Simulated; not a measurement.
# Trial structures of Li₂TaO₂: starts and ends

All numbers below come from DFT PBE, scalar-relativistic, plane waves, PAW. All cells share a 420 eV cutoff and Γ-centred k meshes spaced at most about 0.3 Å⁻¹ (about 0.25 or finer for metals, 2π included). No spin polarisation in the final relaxations.

Each guess was relaxed in cell and atoms at zero pressure, within the symmetry of its start. All energies are static (0 K, no zero-point motion). Coordination counts O atoms around Li and Ta (those within 1.25 times the shortest such distance or 1.15 times the sum of covalent radii).

```
guess      made from  start group  V start (Å³/atom)  end group  V end (Å³/atom)  coordination at the end  gap on mesh (eV)  E over the lowest end (meV/atom)
    1  YbMn2Sb2 type        P-3m1               13.7      P-3m1             11.7               Li 3, Ta 6                 0                                 0
    2    random cell       P6/mmm               11.8          ?                ?                        ?                 ?                                 ?
    3  CeMg2Si2 type       P4/mmm               12.6     P4/mmm              8.6               Li 4, Ta 8                 0                               521
    4  TmSi2Pt2 type       I4/mmm               11.1     I4/mmm              8.7               Li 4, Ta 8                 0                               541
    5   DyFe2B2 type       I4/mmm               10.6     I4/mmm              8.9               Li 4, Ta 8                 0                               845
    6    random cell       P4/mmm               11.9     P4/mmm             12.6               Li 2, Ta 4                 0                               120
```

Guess 2 as it starts:

```cif
data_structure
_symmetry_space_group_name_H-M 'P6/mmm'
_symmetry_Int_Tables_number 191
_cell_length_a 4.3189
_cell_length_b 4.3189
_cell_length_c 3.6517
_cell_angle_alpha 90.000
_cell_angle_beta 90.000
_cell_angle_gamma 120.000
_cell_volume 58.99
loop_
_atom_site_label
_atom_site_type_symbol
_atom_site_symmetry_multiplicity
_atom_site_Wyckoff_symbol
_atom_site_fract_x
_atom_site_fract_y
_atom_site_fract_z
_atom_site_occupancy
Li1 Li 2 d 0.33333 0.66667 0.50000 1
Ta1 Ta 1 a 0.00000 0.00000 0.00000 1
O1 O 2 c 0.33333 0.66667 0.00000 1
```

Question: Fill in the missing row: what does this guess relax into, and where does it rank?

Answer: It ends in space group P6/mmm (No. 191), with a = 3.919 Å, c = 3.661 Å, 9.7 Å³/atom and no gap. It lies 0.51 eV/atom over the lowest end, above guess 6 and below guess 3. Counting O atoms around Li and Ta, this end has Li 2, Ta 6 and the lowest (guess 1) has Li 3, Ta 6.

```
CELL_PARAMETERS angstrom
3.91929 0.00000 0.00000
-1.95964 3.39420 0.00000
0.00000 0.00000 3.66050
ATOMIC_POSITIONS crystal
Li 0.33333 0.66667 0.50000
Li 0.66667 0.33333 0.50000
Ta 0.00000 0.00000 0.00000
O 0.33333 0.66667 0.00000
O 0.66667 0.33333 0.00000
```

The zero of energy is the elements' standard structures at the same level (O₂ as a molecule); no fitted shifts are applied.

Question: Is the lowest end bound against the elements?

Answer: Yes: its formation energy is −1.74 eV/atom. A negative formation energy is needed for stability but isn't enough: competing phases decide.

The k mesh leaves some 4 meV/atom of noise in the energy of each metallic cell. Weakly bound directions are ill-defined at this level, which has no dispersion term (P-3m1), and this can change margins and order among such cells. Spin–orbit coupling, which can matter for Ta, is left out. In P-3m1, P4/mmm at 12.6 Å³/atom, P6/mmm, P4/mmm at 8.6 Å³/atom, I4/mmm at 8.7 Å³/atom and others an odd number of electrons in the primitive cell allows no gap without spin; a larger cell or a magnetic state could open one. A magnetic state wasn't ruled out in cells without spin, among them I4/mmm at 8.7 Å³/atom. Cells relaxed within their symmetry can be saddle points. A lower structure may well exist outside this small set. Some types were kept out of the candidates beforehand, so the set may lack a known form.

The ranking favours open oxide frameworks over dense packing: the two lowest ends have the largest volumes, while all those with eight-coordinate Ta lie far higher. Coordination number alone doesn't set the energy, however. The P6/mmm end has the same Ta count as the lowest one, but its six O atoms form a flat hexagon in which neighbouring O atoms are as close to each other as to Ta. Repulsion between these crowded oxide ions probably accounts for much of its penalty, and similar crowding may burden the other compact cells, whose parent types suit covalent or metallic bonding between anions better than they suit O²⁻.

Formal electron counting gives Ta(II) with a partly filled 5d shell, consistent with the metallic bands. The negative formation energy mainly reflects strong Li–O and Ta–O bonding. It doesn't show that such reduced Ta would survive disproportionation into Ta metal and Ta(V) oxides, a likely route given tantalum's preference for its highest oxidation state.

Time and hardware: 6 of the runs behind this (PBE cell relaxation; inputs of 5 atoms) needed 22 s to 2.3 min of wall time each (median 41 s), on one thread of Arm Neoverse V2. Launch command: `dft run input.yaml --threads 1 --pin off --max-ram 2560MiB --backend cpu --events-out ev --progress --plain --runs-dir out`. The hosts were shared, so the times are rough. The program was a development build.
